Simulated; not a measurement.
All numbers below come from an electronic-structure code, DFT PBE, scalar-relativistic, plane waves, PAW. All cells share a 420 eV cutoff and Γ-centred k meshes spaced about 0.3 Å⁻¹ or finer (0.25 for metals, 2π included). No spin polarisation.

Relaxed structures of Zr6GeRu, with energies over the first row. Coordination counts Ru or Zr atoms around Ge (for each partner element, those within 1.25 times its shortest distance or 1.15 times the sum of covalent radii, where it is the nearest in units of that sum or under 1.3; a plus sign parts groups by distance over the sum of covalent radii).

```csv
#,form,sites,V (Å³/atom),coordination,ΔE (meV/atom)
1,P4/mmm,"Zr 2h, 2h, 2g; Ge 1b; Ru 1a",20.5,Ge 8+2,0
2,Fm-3m,Zr 24d; Ge 4a; Ru 4b,20.4,Ge 12,81
3,P4/mmm,"Zr 1c, 1d, 4i; Ge 1b; Ru 1a",20.2,Ge 12,89
4,P4/mmm,"Zr 1c, 1b, 4i; Ge 1d; Ru 1a",20.3,Ge 12,90
5,P-6m2,"Zr 3k, 3j; Ge 1e; Ru 1b",20.4,Ge 12,120
```

A further structure, relaxed alike:

```
Zr Ge Ru
1.0
     5.44533    0.00000    0.00000
     0.00000    5.44533    0.00000
     0.00000    0.00000    5.44533
Zr Ge Ru
6 1 1
Cartesian
  0.0000 2.7227 4.1053
  2.7227 1.3400 0.0000
  4.1053 0.0000 2.7227
  0.0000 2.7227 1.3400
  2.7227 4.1053 0.0000
  1.3400 0.0000 2.7227
  2.7227 2.7227 2.7227
  0.0000 0.0000 0.0000
```

Question: Where does it fall in the ranking, and at what energy?

Answer: It falls between rows 1 and 2, 29 meV/atom above row 1, with space group Pm-3 (No. 200) and 20.2 Å³/atom. Counting Ru or Zr atoms around Ge, this cell has Ge 12 and row 1 has Ge 8+2. Around Zr lie 2 Zr at 2.68–2.77 Å, 2 Ru at 3.03 Å, 2 Ge at 3.05 Å and 8 Zr at 3.33 Å; Ge is surrounded by 12 Zr at 3.05 Å; Ru has 12 Zr at 3.03 Å.

The k mesh leaves some 4 meV/atom of noise in the energy of each metallic cell. Trial moments fell under 0.15 μB along the way in P4/mmm, Pm-3, Fm-3m and P-6m2; another start might hold them. With atoms moved at random, the further cell (by 17 meV/atom) fell into a lower structure and row 1 came back. Row 2, row 3, row 4 and row 5 had no clear such test and can be saddle points.

Wall-clock times, where recorded: PBE single point (6 runs, 8 atoms), 24 to 52 s each on one thread; PBE cell relaxation (6 runs, 8 atoms), 47 s to 3.7 min each on one thread; PBE phonon run, 26 min on 3 threads. They ran on Intel Xeon at 2.7 GHz. Launch command of the longest: `dft run input.yaml --threads 3 --pin off --max-ram 7680MiB --backend cpu --events-out ev --progress --plain --runs-dir out`. This isn't a like-for-like benchmark. The hosts were shared, so the times are rough. The program was a development build.
